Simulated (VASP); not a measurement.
Write the native input for VASP 6.6.1 that does the following.

```yaml
Task: electrostatic potential
Functional: PBE
Potentials_or_basis: VASP PAW PBE potentials, release 64 (Al, P)
Cutoff: 520 eV
k_mesh: 6 × 5 × 6
Occupations: gaussian, width 0.02 eV
Spin: no spin polarisation
Further_INCAR_settings: ALGO = Fast; EDIFF = 1e-07
```

The structure of AlP lies in POSCAR:

```
AlP                                     
1.0
    3.8699723759      0.0000000000      0.0000000000
    0.0000000000      5.4729674200      0.0000000000
    0.0000000000      0.0000000000      3.9413283394
  Al              P             
     2     2
Direct
     1.0000000000000000    0.0000000000000000    0.0000000000000000
     0.5000000000000000    0.5000000000000000    0.5000000000000000
     0.0000000000000000    0.2500000000000000    0.5000000000000000
     0.5000000000000000    0.7500000000000000    1.0000000000000000
```

The cell was built by a generator and isn't the measured one.

The input as run:

INCAR

```
ALGO = Fast
EDIFF = 1E-7
ENCUT = 520
GGA = PE
ISIF = 2
ISMEAR = 0
KPAR = 4
LASPH = True
LCHARG = True
LREAL = False
LVHAR = True
LWAVE = False
NELM = 60
PREC = Accurate
SIGMA = 0.02
```

KPOINTS

```
k-points
0
Gamma
  6 5 6
```

Potentials or basis: VASP PAW PBE potentials, release 64 (Al, P).

The run is started by

```bash
$ cat potpaw_PBE.64/Al/POTCAR potpaw_PBE.64/P/POTCAR > POTCAR
$ mpirun -np 4 vasp_std > vasp.out
```

It gave:

```
Pressure               : 0.0 GPa
Largest force          : 0.139 eV/Å
Band gap on the k mesh : 1.56 eV
```

Caveat: an odd mesh through Γ misses points on the zone boundary, where band edges often lie.

Wall time 8.6 s on 4 MPI ranks on Intel(R) Xeon(R) 6975P-C (Granite Rapids), with other jobs on the host, peak memory 0.2 GiB a rank.
